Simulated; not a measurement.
Theory: DFT PBE, scalar-relativistic, plane waves, PAW. All cells share a 420 eV cutoff and Γ-centred k meshes spaced at most about 0.3 Å⁻¹ (about 0.25 or finer for metals, 2π included). Spin is collinear in cells that carry moments; the others ran without spin or lost their moments.

Temperature and zero-point effects are left out.

Task: Order these relaxed structures of Yb2ReS4 by energy, lowest first, with the energy over the lowest of them.
A.
(no moments)
```
Yb Re S
1.0
     3.94721   -5.27808    0.00000
     3.94721    5.27808    0.00000
     0.00000    0.00000    3.75310
Yb Re S
2 1 4
Direct
  0.50000 0.00000 0.50000
  0.00000 0.50000 0.50000
  0.00000 0.00000 0.00000
  0.80051 0.80051 0.50000
  0.19949 0.19949 0.50000
  0.76164 0.23836 0.00000
  0.23836 0.76164 0.00000
```

B.
(parallel moments up to 0.7 μB, with smaller opposite ones on Yb)
```
Yb Re S
1.0
    -3.27356    3.27356    3.60942
     3.27356   -3.27356    3.60942
     3.27356    3.27356   -3.60942
Yb Re S
2 1 4
Direct
  0.75000 0.25000 0.50000
  0.25000 0.75000 0.50000
  0.00000 0.00000 0.00000
  0.24905 0.24905 0.49810
  0.24905 0.75095 0.00000
  0.75095 0.75095 0.50191
  0.75095 0.24905 0.00000
```

C.
(parallel moments up to 1.3 μB)
```
Yb Re S
1.0
     3.96934   -5.33547    0.00000
     3.96934    5.33547    0.00000
     0.00000    0.00000    3.74082
Yb Re S
2 1 4
Direct
  0.50000 0.00000 0.50000
  0.00000 0.50000 0.50000
  0.00000 0.00000 0.00000
  0.79437 0.79437 0.50000
  0.20563 0.20563 0.50000
  0.76526 0.23473 0.00000
  0.23473 0.76526 0.00000
```

Result: C (0 meV/atom), A (13 meV/atom), B (305 meV/atom). Forms: C Cmmm; A Cmmm; B I4/mmm. Counting S atoms around Re and Yb (those within 1.25 times the shortest such distance or 1.15 times the sum of covalent radii): C has Yb 6, Re 6; A has Yb 6, Re 6; B has Yb 8, Re 4. All come from invented guesses.

The k mesh leaves some 4 meV/atom of noise in the energy of each metallic cell. These runs have no spin–orbit coupling, which can matter for Re. In Cmmm at 22.3 Å³/atom an odd number of electrons in the primitive cell allows no gap without spin; a larger cell or a magnetic state could open one. The 4f shell of Yb is treated without a Hubbard U. Another magnetic order may lie lower. Cells relaxed within their symmetry can be saddle points. Some candidate types were left out of the draw beforehand, so a known form may be missing.
